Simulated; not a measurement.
# LiYbS2 (R-3m): single point with PBE

Aim: the single point of LiYbS2 with PBE.

Program: an electronic-structure code. These are calculated values, not measurements. Logs are shortened: lines on timing, memory, paths and dates and some standing lists are left out, and cuts for length are marked.

### Step 1. The crystal as given

Symmetry: R-3m, No. 166, trigonal system. Conventional cell: a = 3.837 Å, b = 3.837 Å, c = 20.893 Å, α = 90.00°, β = 90.00°, γ = 120.00°. Around Li (site symmetry -3m) lie 6 S at 3.05 Å. Around Yb (site symmetry -3m) lie 6 S at 2.62 Å. S (site symmetry 3m) is surrounded by 3 Yb at 2.62 Å.

The cell comes from a database or a generator and needn't be the stable form of this composition.

### Step 2. Single point, PBE, collinear spin, ferromagnetic start

Contents of input.yaml:

```yaml
crystal:
  lattice:
    - [1.91833684, 1.10755229, 6.96429475]
    - [-1.91833684, 1.10755229, 6.96429475]
    - [0.0, -2.21510458, 6.96429475]
  atoms:
    - { symbol: Li, position: [0.5, 0.5, 0.5] }
    - { symbol: Yb, position: [0.0, 0.0, 0.0], spin: 2.5 }
    - { symbol: S, position: [0.2667, 0.2667, 0.2667] }
    - { symbol: S, position: [0.7333, 0.7333, 0.7333] }
hamiltonian:
  xc: pbe
  pseudopotentials: { kind: paw }
magnetization:
  spin_polarized: true
kpoints:
  mp_grid: { grid: [8, 8, 8] }
scf:
  occupations: { method: fermi_dirac, width: 0.05 }
output:
  forces: true
  stress: true
  eigenvalues: true
```

Potentials or basis: built-in PAW.

On the command line:

```
dft run input.yaml --threads 2 --pin off --max-ram 5120MiB --backend cpu --events-out ev --progress --plain --runs-dir out
```

Log:

```text
Warning: where an SCF of this run starts from atoms to list the orders of its open shells, Yb (site 1, from 0) starts with 0.44 μB on its 4f shell and 0.44 μB on its 5d shell, in the place of the 2.50 μB that the deck gives it: its open shells can hold no more by Hund's first rule. To start from spheres of the given moment, type scf.initial_density.shell_occupations: []
Warning: RAYON_NUM_THREADS=2 ignored (pool sized by the plan → 2); use --threads N
basis.fft_grid_basis auto: the FFT boxes are laid along the combinations [[1, 0, -1], [0, 1, -1], [0, 0, 1]] of the cell's own vectors, 3.837, 3.837 and 7.308 Å long. The dense box has 27×27×50 points. Along the cell's own vectors, as sized, it would have 50×50×50, 3.43 times as many. Of the 12 symmetry operations that the crystal satisfies within crystal.symmetry.tolerance (time reversal apart; of a slab, those that keep its plane) the dense box along the cell's own vectors carries 12, and the one as laid loses 8 of those. basis.fft_grid_basis: typed keeps the cell's own vectors: state it where this run's energies or levels are differenced outside the engine with another run's, or held beside a run that keeps those vectors.
Engine: dft, x86_64-unknown-linux-gnu
Pseudopotentials: kind: paw
Pseudopotential: Li, paw, valence charge 3, recommended cutoff 420 eV (normal), Li.paw
Pseudopotential: Yb, paw, valence charge 24, recommended cutoff 420 eV (normal), Yb.paw
Pseudopotential: S, paw, valence charge 6, recommended cutoff 420 eV (normal), S.paw
Functional definition: PBE
  parameter kappa = 0.804
  parameter beta = 0.06672455060314922
  exchange = pbe_x(kappa = kappa, mu = beta*pi^2/3)
  correlation = pbe_c(beta = beta)
Crystal: 4 atoms, lattice volume = 88.780 Å³
Basis set: ecut = 420 eV, 1733 PW (Γ), FFT grids on a1−a3, a2−a3, a3, exchange–correlation on 54×54×100 points (8 copies of the dense FFT grid, shifted against one another)
Bands: 25, of which v1, the nominal top of the filled ones, is band 20 counted from 1 (19 counted from 0)
Symmetry: 12 space group operations
Space group: R-3m (ITA 166), of the structure as read, at distance tolerance 4.5e-5 Å
Magnetic group: BNS 166.97 (UNI 1327), of the structure as read, at distance tolerance 4.5e-5 Å
k-points: 65 of 512
Non-local potential: Li, projectors of the file, l = 0: 3, l = 1: 2, l = 2: 1
Non-local potential: Yb, projectors of the file, l = 0: 3, l = 1: 2, l = 2: 2, l = 3: 3
Non-local potential: S, projectors of the file, l = 0: 2, l = 1: 2, l = 2: 2
PAW form: soft (Blöchl's): semilocal exchange-correlation on the pseudo side does not see the compensation charge
PAW one-centre angular grid: Li, 110 points (default); XC on 64 Gauss nodes
PAW one-centre angular grid: Yb, 590 points (default); XC on 64 Gauss nodes
PAW one-centre angular grid: S, 110 points (default); XC on 64 Gauss nodes
Initial density: superposition of atomic densities (chi_scale 0.1, normalization cell, long waves kept (reshape's long-wave potential 0.06 eV rms))
Starting moments: Σ|m| = 2.5 μB on 1 of 4 sites
Initial wavefunctions: pseudopotential atomic-orbital guess
Functional: x = pbe(κ = 0.804, μ = 0.2195149727645171), c = pbe(β = 0.06672455060314922)
SCF iter   1: F=—  HF=-15809.725866 eV  |F-HF|=—  |Δ(HF+E_count)|=         —  Δρ=2.30e-2 (↑1.33e-2 ↓2.30e-2)  dr2=1.67e0  dr2_m=1.03e-1  M=0.405 μB ∫|m|=0.405 μB  β_m=0.30  ethr=3.10e-3  ⟨swp⟩=6.2  Hψ=14216  notcnv=0
Mixer restart at iter 1: flushing history
preconditioner: auto → Kerker (q_TF=auto, 2.379 Å⁻¹)  [metal: Δε(μ)=0.004 eV  Ē_g=7.515 eV  σ=0.050 eV  W_gap=0.02  n_scr=22 (ndim 8)  ℏωp=21.2 eV  f_vac=0.000  D(μ)=4.87/eV (n_scr^D=42)]
spin=Collinear: Kerker preconditioning applied to the charge; magnetization (m = ρ↑ − ρ↓) channel mixes plain (no charge-response kernel on spin).
SCF iter   2: F=—  HF=-15809.593348 eV  |F-HF|=—  |Δ(HF+E_count)|=   1.33e-1  Δρ=1.41e-2 (↑1.05e-2 ↓1.41e-2)  dr2=9.83e-1  dr2_m=3.52e-2  M=0.438 μB ∫|m|=0.438 μB  β_m=0.57  ethr=3.10e-3  ⟨swp⟩=2.2  Hψ=4486  notcnv=0  defer=7
SCF iter   3: F=—  HF=-15809.636177 eV  |F-HF|=—  |Δ(HF+E_count)|=   4.28e-2  Δρ=7.09e-3 (↑6.55e-3 ↓7.09e-3)  dr2=3.53e-1  dr2_m=4.35e-4  M=0.470 μB ∫|m|=0.470 μB  β_m=0.45  ethr=2.52e-3  ⟨swp⟩=2.6  Hψ=5313  notcnv=0  defer=129
SCF iter   4: F=—  HF=-15809.469834 eV  |F-HF|=—  |Δ(HF+E_count)|=   1.66e-1  Δρ=8.04e-3 (↑3.46e-3 ↓8.04e-3)  dr2=9.74e-2  dr2_m=1.88e-2  M=0.565 μB ∫|m|=0.567 μB  β_m=0.30  ethr=9.04e-4  ⟨swp⟩=3.2  Hψ=7987  notcnv=0  defer=130
SCF iter   5: F=—  HF=-15809.524358 eV  |F-HF|=—  |Δ(HF+E_count)|=   5.45e-2  Δρ=6.53e-3 (↑2.11e-3 ↓6.53e-3)  dr2=5.44e-2  dr2_m=1.12e-2  M=0.690 μB ∫|m|=0.694 μB  β_m=0.61  ethr=2.50e-4  ⟨swp⟩=2.0  Hψ=4820  notcnv=0  defer=130
SCF iter   6: F=—  HF=-15809.545908 eV  |F-HF|=—  |Δ(HF+E_count)|=         —  Δρ=1.41e-3 (↑9.75e-4 ↓1.41e-3)  dr2=3.02e-3  dr2_m=2.83e-4  M=0.769 μB ∫|m|=0.781 μB  β_m=0.61  ethr=1.40e-4  ⟨swp⟩=3.2  Hψ=7055  notcnv=0  defer=130
Mixer restart at iter 6: flushing history
SCF iter   7: F=—  HF=-15809.547430 eV  |F-HF|=—  |Δ(HF+E_count)|=   1.52e-3  Δρ=2.17e-3 (↑1.07e-3 ↓2.17e-3)  dr2=5.96e-3  dr2_m=3.43e-4  M=0.762 μB ∫|m|=0.772 μB  β_m=0.62  ethr=7.75e-6  ⟨swp⟩=2.9  Hψ=8690  notcnv=0  defer=130
SCF iter   8: F=—  HF=-15809.548875 eV  |F-HF|=—  |Δ(HF+E_count)|=   1.45e-3  Δρ=4.17e-4 (↑4.17e-4 ↓2.79e-4)  dr2=6.64e-4  dr2_m=3.41e-5  M=0.763 μB ∫|m|=0.773 μB  β_m=0.59  ethr=7.75e-6  ⟨swp⟩=2.9  Hψ=6817  notcnv=0  defer=130
SCF iter   9: F=—  HF=-15809.547677 eV  |F-HF|=—  |Δ(HF+E_count)|=   1.20e-3  Δρ=4.76e-4 (↑1.48e-4 ↓4.76e-4)  dr2=6.59e-4  dr2_m=3.80e-5  M=0.756 μB ∫|m|=0.766 μB  β_m=0.79  ethr=1.70e-6  ⟨swp⟩=2.9  Hψ=6417  notcnv=0  defer=129
SCF iter  10: F=—  HF=-15809.547788 eV  |F-HF|=—  |Δ(HF+E_count)|=   1.11e-4  Δρ=7.63e-5 (↑7.63e-5 ↓6.38e-5)  dr2=7.84e-5  dr2_m=2.59e-7  M=0.755 μB ∫|m|=0.765 μB  β_m=0.90  ethr=1.69e-6  ⟨swp⟩=2.0  Hψ=6815  notcnv=0  defer=128
SCF iter  11: F=—  HF=-15809.547776 eV  |F-HF|=—  |Δ(HF+E_count)|=   1.15e-5  Δρ=4.47e-5 (↑3.61e-5 ↓4.47e-5)  dr2=2.44e-5  dr2_m=3.85e-7  M=0.755 μB ∫|m|=0.765 μB  β_m=0.95  ethr=2.01e-7  ⟨swp⟩=1.4  Hψ=3364  notcnv=0  defer=127
SCF iter  12: F=—  HF=-15809.547775 eV  |F-HF|=—  |Δ(HF+E_count)|=   1.02e-6  Δρ=2.33e-5 (↑1.38e-5 ↓2.33e-5)  dr2=4.31e-6  dr2_m=7.03e-8  M=0.755 μB ∫|m|=0.765 μB  β_m=0.96  ethr=6.27e-8  ⟨swp⟩=2.3  Hψ=5155  notcnv=0  defer=127
SCF iter  13: F=—  HF=-15809.547776 eV  |F-HF|=—  |Δ(HF+E_count)|=   2.98e-7  Δρ=4.78e-6 (↑4.78e-6 ↓4.66e-6)  dr2=5.31e-8  dr2_m=2.81e-10  M=0.755 μB ∫|m|=0.765 μB  β_m=0.93  ethr=1.11e-8  ⟨swp⟩=2.3  Hψ=5431  notcnv=0  defer=127
SCF iter  14: F=—  HF=-15809.547776 eV  |F-HF|=—  |Δ(HF+E_count)|=   3.44e-8  Δρ=1.52e-6 (↑1.32e-6 ↓1.52e-6)  dr2=6.61e-9  dr2_m=1.18e-10  M=0.755 μB ∫|m|=0.765 μB  β_m=0.97  ethr=1.36e-10  ⟨swp⟩=2.4  Hψ=5609  notcnv=0  defer=127
SCF iter  15: F=-15809.547776 eV  HF=-15809.547776 eV  |F-HF|=1.54e-9  |Δ(HF+E_count)|=   4.28e-9  Δρ=1.66e-6 (↑3.14e-7 ↓1.66e-6)  dr2=1.98e-9  dr2_m=6.39e-10  M=0.755 μB ∫|m|=0.765 μB  ethr=1.69e-11  ⟨swp⟩=9.4  Hψ=16039  notcnv=0
SCF 1 converged in 15 iterations: F = -15809.547776 eV  dr2 = 1.98e-9
SCF converged after 15 iterations
Magnetization: 0.7554 μB (19.8777 up, 19.1223 down)
Absolute magnetization: 0.7648 μB (∫|ρ↑−ρ↓|, with the PAW one-centre terms)
Spin contamination: 0.0037 ħ² per cell (⟨S²⟩ above its minimum at these occupations)
Per-site moments (μB) at R_I (Å): [(0.004969792835603697, 1.2562453682293737), (0.5405151012021892, 1.0792063355728292), (0.07662339302971426, 1.0792063355728294), (0.07662339302971428, 1.0792063355728292)]
Free energy (F): -15809.547776 eV
Harris-Foulkes:  -15809.547776 eV  (|F-HF|=1.54e-9)
Internal energy: -15809.510963 eV  (E = F + TS)
E sigma→0 (E₀):  -15809.529369 eV
Entropy (-TS):   -0.036812 eV (-9.203 meV/atom)
Fermi energy:    6.242568 eV
--- Per-component energies (eV) ---
  E_band       = -167.968575
  E_kinetic    = 605.230871
  E_local      = -8785.611611  (includes V_loc(G=0)·N_el)
  E_nonlocal   = 542.399210
  E_hartree    = 3875.311670
  E_xc         = -376.294186
  E_vxc        = -402.580317  (∫ρ·V_xc dr)
  E_paw        = -8558.175966  (= ΣΔE_a)
  E_vpaw       = 121.974365  (= ΣTr[D̂ρ^β])
  E_aug_tail   = 0.000025  (compensation charges beyond the density's cutoff)
  E_ewald      = -3112.370977
  E_smearing   = -0.036812  (= −TS)
  E_closure    = 0.000000  (closes the sum)
  Σ components = -15809.547776   (vs F -15809.547776, Δ=0.00e0)
--- Forces (eV/Å), atoms counted from 1 ---
  atom   1  Li     0.00000000     0.00000000    -0.00000000
  atom   2  Yb     0.00000000     0.00000000     0.00000000
  atom   3  S      0.00000000     0.00000000    -1.71680376
  atom   4  S      0.00000000    -0.00000000     1.71680376
  max |Σ_I F_I| component: 4.44e-16 eV/Å
--- Stress (GPa, compression-positive) ---
        4.499820       0.000000       0.000000
        0.000000       4.499820      -0.000000
        0.000000      -0.000000      -0.795151
  P = ⅓ Tr σ = 2.7348 GPa (27.348 kbar)
--- Band table (eV; the first three rows and the last of 130) ---
  k-point 0 ↑: bands = ["-44.8285", "-40.2886", "-17.0161", "-16.8937", "-16.8937", "-6.0380", "-4.8520", "2.3985", "4.2729", "4.2729", "4.5331", "4.9355", "4.9355", "5.5015", "5.5098", "5.5098", "5.5296", "6.0352", "6.5388", "6.5388", "9.4046", "10.5542", "10.5542", "10.9096", "11.8101"]
  k-point 1 ↑: bands = ["-44.8274", "-40.2885", "-17.0062", "-16.9353", "-16.9019", "-5.8897", "-4.8773", "2.5737", "3.8751", "4.3126", "4.7087", "4.7506", "4.9237", "5.5017", "5.5096", "5.5178", "5.5371", "6.0086", "6.1446", "6.3445", "9.7382", "10.3397", "10.9379", "11.3620", "11.5971"]
  k-point 2 ↑: bands = ["-44.8247", "-40.2883", "-17.0350", "-16.9809", "-16.9217", "-5.5263", "-4.9255", "2.9569", "3.5663", "3.9572", "4.3921", "4.7995", "4.8836", "5.4862", "5.4909", "5.5197", "5.5249", "5.5668", "6.0294", "6.0359", "9.8711", "10.2614", "11.7298", "11.8213", "12.1721"]
  k-point 64 ↓: bands = ["-44.6037", "-40.2866", "-16.8827", "-16.7374", "-16.7374", "-5.9094", "-4.8252", "3.0194", "4.2039", "4.3500", "4.3500", "5.2422", "5.2422", "5.7955", "5.8421", "5.8421", "5.9031", "6.2543", "6.7623", "6.7623", "10.5921", "10.5921", "10.6256", "11.1084", "12.3722"]
```

Wall time 4.5 s (2 threads of AMD EPYC 9R45 (Zen 5), shared host); peak memory 0.62 GiB.

Results:

| Property | Result |
| --- | --- |
| Free energy | -15809.5478 eV |
| Pressure | 2.7 GPa |
| Largest force | 1.717 eV/Å |
| Band gap on the k mesh | none (metal or under the smearing width) |
| Net moment | 0.76 μB per cell |
| Absolute moment | 0.76 μB per cell |
| Site moments | Li +0.00; Yb +0.54; S +0.08 μB |

Forces in eV/Å, atoms in the order of the input:
```
Li   0.000  0.000  0.000
Yb   0.000  0.000  0.000
S    0.000  0.000 -1.717
S    0.000  0.000  1.717
```

Caveat: spin-orbit coupling is left out, which moves the levels of the heavy elements; without U or exact exchange the f levels are misplaced, which can close gaps and shift moments and volumes; forces of over 1 eV/Å show positions far from the minimum, so gaps and moduli don't describe the material at rest.
